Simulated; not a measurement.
The calculation used an electronic-structure code, DFT PBE, scalar-relativistic, plane waves, PAW. All cells share a 420 eV cutoff and Γ-centred k meshes spaced about 0.3 Å⁻¹ or finer (0.25 for metals, 2π included). No spin polarisation in the final relaxations.

Temperature and zero-point effects are left out. All come from trial cells, and lower structures may exist.

Question: These unrelaxed guesses for Nb2WS2 are each relaxed within their symmetry. Order them by the energy at which they end, lowest first.
A.

```
Nb W S
1.0
     3.10000    0.00000    0.00000
    -1.55000    2.68468    0.00000
     0.00000    0.00000   11.10000
Nb W S
2 1 2
Direct
  0.33333 0.66667 0.21000
  0.66667 0.33333 0.79000
  0.00000 0.00000 0.00000
  0.66667 0.33333 0.35000
  0.33333 0.66667 0.65000
```

B.

```
Nb W S
1.0
    -1.85112    1.85112    5.94097
     1.85112   -1.85112    5.94097
     1.85112    1.85112   -5.94097
Nb W S
2 1 2
Direct
  0.34759 0.34759 0.00000
  0.65241 0.65241 0.00000
  0.00000 0.00000 0.00000
  0.13816 0.13816 0.00000
  0.86184 0.86184 0.00000
```

C.

```
Nb W S
1.0
     7.30000    0.00000    0.00000
     0.00000    7.30000    0.00000
     0.00000    0.00000    3.47000
Nb W S
4 2 4
Direct
  0.18100 0.68100 0.50000
  0.81900 0.31900 0.50000
  0.31900 0.18100 0.50000
  0.68100 0.81900 0.50000
  0.00000 0.00000 0.00000
  0.50000 0.50000 0.00000
  0.38900 0.88900 0.00000
  0.61100 0.11100 0.00000
  0.11100 0.38900 0.00000
  0.88900 0.61100 0.00000
```

Answer: B (ends in I4/mmm, 0 meV/atom), A (ends in P-3m1, 154 meV/atom), C (ends in P4/mbm, 0.32 eV/atom).

Spin–orbit coupling, which can matter for W, is left out. With atoms moved at random, I4/mmm came back. Without a clear test, and held by symmetry: P-3m1 and P4/mbm. Some candidate types were left out of the draw beforehand, so a known form may be missing.

Timing: 6 of the runs behind this (PBE cell relaxation; inputs of 5 to 10 atoms) needed 32 s to 12 min of wall time each (median 2.2 min), on one thread of Arm Neoverse N1. Launch command: `dft run input.yaml --threads 1 --pin off --max-ram 2560MiB --backend cpu --events-out ev --progress --plain --runs-dir out`. The hosts were shared with other jobs. The program was a development build.
